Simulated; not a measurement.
Computed with DFT PBE, scalar-relativistic, plane waves, PAW. All cells share a 420 eV cutoff and Γ-centred k meshes spaced at most about 0.3 Å⁻¹ (about 0.25 or finer for metals, 2π included). Collinear spin in cells that started with moments and kept them past the coarse steps, no spin elsewhere.

Temperature and zero-point effects are left out.

Compare these two cells of SnPtSe₃, each relaxed at this level.

A. (no spin)

```
Sn Pt Se
1.0
     5.94355    0.00000    0.00000
    -2.97177    5.14726    0.00000
     0.00000    0.00000    5.09743
Sn Pt Se
1 1 3
Direct
  0.00000 0.00000 0.00000
  0.00000 0.00000 0.50000
  0.44580 0.00000 0.00000
  0.00000 0.44580 0.00000
  0.55420 0.55420 0.00000
```

B. (site moments Pt 0.8; Se 0.2 (×3) μB)

```
Sn Pt Se
1.0
     5.21370    0.00000    0.00000
     0.00000    5.21370    0.00000
     0.00000    0.00000    5.21370
Sn Pt Se
1 1 3
Cartesian
  2.6069 2.6069 2.6069
  0.0000 0.0000 0.0000
  2.6069 2.6069 0.0000
  0.0000 2.6069 2.6069
  2.6069 0.0000 2.6069
```

Task: Which is lower in energy, and by how much?

Result: A is lower, by 0.38 eV/atom. A has space group P-62m (No. 189), 31.2 Å³/atom and no gap on its mesh; B has the cubic perovskite type, space group Pm-3m (No. 221), 28.3 Å³/atom and no gap. Counting Se atoms around Pt and Sn (those within 1.25 times the shortest such distance or 1.15 times the sum of covalent radii; a plus sign parts nearer from farther groups; the shortest distance is added where it is long for a bond), A has Sn 3+3, Pt 6+6 from 3.7 Å and B has Sn 6, Pt 12 from 3.7 Å. Their magnetic states differ too. The lower one is the more open, so pressure narrows the difference. Even the lower one lies +0.64 eV/atom against the reference forms of the elements (uncorrected), so neither is stable at this level. In A, Sn is surrounded by 2 Pt at 2.55 Å, 3 Se at 2.65 Å and 3 Se at 3.29 Å; Pt has 2 Sn at 2.55 Å; around Se lie 1 Sn at 2.65 Å, 4 Se at 3.02 Å and 1 Sn at 3.29 Å. In B, Sn has 6 Se at 2.61 Å; Pt is surrounded by 12 Se at 3.69 Å (long contacts); Se has 2 Sn at 2.61 Å, 4 Pt at 3.69 Å and 8 Se at 3.69 Å. Both come from invented guesses. A third cell relaxed alike, in Cmmm, lies 0.53 eV/atom below the lower of the two.

Spin–orbit coupling, which can matter for Pt, is left out. The magnetic state reached may not be the lowest. Cells relaxed within their symmetry can be saddle points. Some candidate types were left out of the draw beforehand, so a known form may be missing.

Run times: 3 of the runs behind this (PBE cell relaxation; inputs of 5 atoms) took 78 s to 9.7 min of wall time each, on one thread of Intel Xeon Platinum 8259CL (Skylake/Cascade Lake). Launch command: `dft run input.yaml --threads 1 --pin off --max-ram 2560MiB --backend cpu --events-out ev --progress --plain --runs-dir out`. The hosts were shared with other jobs. The program was a development build.
